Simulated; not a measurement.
Computed with an electronic-structure code, DFT PBE, scalar-relativistic, plane waves, PAW. Settings: cutoff 420 eV, Γ-centred meshes spaced at most about 0.3 Å⁻¹, and about 0.25 Å⁻¹ or finer for metals (2π included), Gaussian smearing. No spin polarisation.

All energies are static (0 K, no zero-point motion).

Two relaxed structures of Si3Bi2TeSe2:

A.

```
Si Bi Te Se
1.0
     4.04009    0.00000    0.00000
    -2.02004    3.49882    0.00000
     0.00000    0.00000   14.91041
Si Bi Te Se
3 2 1 2
Direct
  0.00000 0.00000 0.30287
  0.66667 0.33333 0.51202
  0.33333 0.66667 0.75057
  0.33333 0.66667 0.03674
  0.66667 0.33333 0.16732
  0.00000 0.00000 0.60911
  0.33333 0.66667 0.38207
  0.66667 0.33333 0.82930
```

B.

```
Si Bi Te Se
1.0
     3.44266   -1.90678    0.00000
     3.44266    1.90678    0.00000
    -3.18994    0.00000   15.40645
Si Bi Te Se
3 2 1 2
Cartesian
  2.9099 0.0000 6.1796
  0.0398 0.0000 7.8259
  4.7088 0.0000 8.7243
  -0.0393 0.0000 13.0750
  0.8008 0.0000 2.2534
  5.3950 0.0000 0.0090
  -2.2595 0.0000 11.0958
  4.8785 0.0000 4.7595
```

Question: Which is lower in energy, and by how much?

Answer: B is lower, by 75 meV/atom. A has space group P3m1 (No. 156), 26.3 Å³/atom and no gap on its mesh; B has space group Cm (No. 8), 25.3 Å³/atom and no gap. The shortest distance is 2.61 Å (Si–Se) in A and 2.37 Å (Si–Se) in B. B holds Si–Si nets (shortest 2.39 Å); in A the shortest Si–Si distance is 3.89 Å. The denser one is the lower, and pressure would at first widen the difference. Even the lower one lies +0.05 eV/atom against the reference forms of the elements (uncorrected), so neither is stable at this level. In A, Si on its first site is surrounded by 3 Se at 2.61 Å and 3 Bi at 3.09 Å; around Bi on its first site lie 3 Bi at 3.04 Å; around Te lie 3 Si at 2.75 Å and 3 Si at 3.14 Å; Se on its first site is surrounded by 3 Si at 2.61 Å and 3 Si at 3.03 Å; 4 more sites not described. In B, around Si on its first site lie 1 Se at 2.43 Å, 2 Si at 2.58 Å and 2 Se at 2.80 Å; Bi on its first site has 3 Se at 2.97–3.01 Å and 3 Te at 3.24–3.25 Å; Te is surrounded by 6 Bi at 3.16–3.25 Å and 6 Te at 3.81–3.94 Å; Se on its first site has 1 Si at 2.37 Å and 3 Bi at 2.97–3.01 Å; 4 more sites not described. Origin: A, invented; B, invented, then shaken at random and relaxed again.

No dispersion correction is applied, so the spacing and binding between layers, chains or molecules are poorly described (P3m1), and this can change margins and order among such cells. These runs have no spin–orbit coupling, which can matter for Bi and Te. Cells relaxed within their symmetry can be saddle points.
